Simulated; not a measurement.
**Which arrangement of a defect in wurtzite AlN is lowest?**

Calculated with an electronic-structure code (density functional theory, PAW, plane waves); no spin–orbit coupling unless a column names it. Supercell Al47N47Mg, charge −1, a = 9.341 Å, b = 10.787 Å, c = 9.967 Å, α = 90.00°, β = 90.00°, γ = 90.00°, the single k point (¼, ¼, ¼) without its symmetry partners. All starts hold the same atoms, so total energies compare directly. Each was relaxed with PBEsol in a fixed cell; other functionals are single points on PBEsol atoms.

Starts (places in fractions of the cell):
- start 1: Mg started on an Al site and a N vacancy, 7.83 Å apart on the ideal sites at (0.500, 0.417, 0.498; 0.000, 0.833, 0.940)
- start 2: Mg started on an Al site and a N vacancy, 3.08 Å apart on the ideal sites at (0.500, 0.417, 0.498; 0.500, 0.417, 0.190)
- start 3: Mg started on an Al site and a N vacancy, 1.90 Å apart on the ideal sites at (0.500, 0.417, 0.498; 0.500, 0.417, 0.690)
- start 4: Mg started on an Al site and a N vacancy, 1.89 Å apart on the ideal sites at (0.500, 0.417, 0.498; 0.333, 0.333, 0.440)

Question: Which start is likely to end lowest, and by about how much?

Answer: PBEsol: start 4, by 0.05 eV over the next; r²SCAN: start 4, by 0.06 eV over the next; HSE06: start 4, by 0.04 eV over the next.

| start | PBEsol energy above the lowest (eV) | r²SCAN energy above the lowest (eV) | HSE06 energy above the lowest (eV) | moment (μB; PBEsol, HSE06) | nearest atoms at the end (Å) |
| --- | --- | --- | --- | --- | --- |
| start 1 | 0.59 | 0.58 | 0.60 | 1.0; 1.0 | N 2.02, N 2.02, N 2.02, N 2.05 |
| start 2 | 0.57 | 0.55 | 0.57 | 1.0; 1.0 | N 2.02, N 2.02, N 2.03, N 2.06 |
| start 3 | 0.05 | 0.06 | 0.04 | 1.0; 1.0 | N 2.02, N 2.02, N 2.03, Al 2.95 |
| start 4 | 0.00 | 0.00 | 0.00 | 1.0; 1.0 | N 2.03, N 2.03, N 2.07, Al 2.98 |

The functionals agree on the lowest. The two lowest structures lie within 0.04 eV by HSE06, inside the errors of such a cell. By HSE06, against the pair started farthest apart (start 1), the nearest (start 4) lies 0.60 eV lower; the far pair isn't yet free of its partner and images.

Nearest atoms count from the first placed atom, else from the first vacant site. Each end is a point of small forces, not tested as a minimum, and a lower structure may exist that no start reached.

Wall-clock times with 95 atoms in the input: r2SCAN single point (4 runs), 5.6 to 6.1 s each; PBEsol relaxation (4 runs), 4.6 to 7.8 s each; HSE06 single point (4 runs), 26 to 27 s each. They ran on one NVIDIA GB200 GPU, with 8 threads of Arm Neoverse V2. Launch command: `dft run in.yaml --threads 8 --pin off --max-ram 118750MiB --runs-dir r --events-out ev --progress --plain --backend cuda --devices 0, --max-vram 170GiB`. Each time covers all that its run computed. The hosts were shared, and the program was a development build.
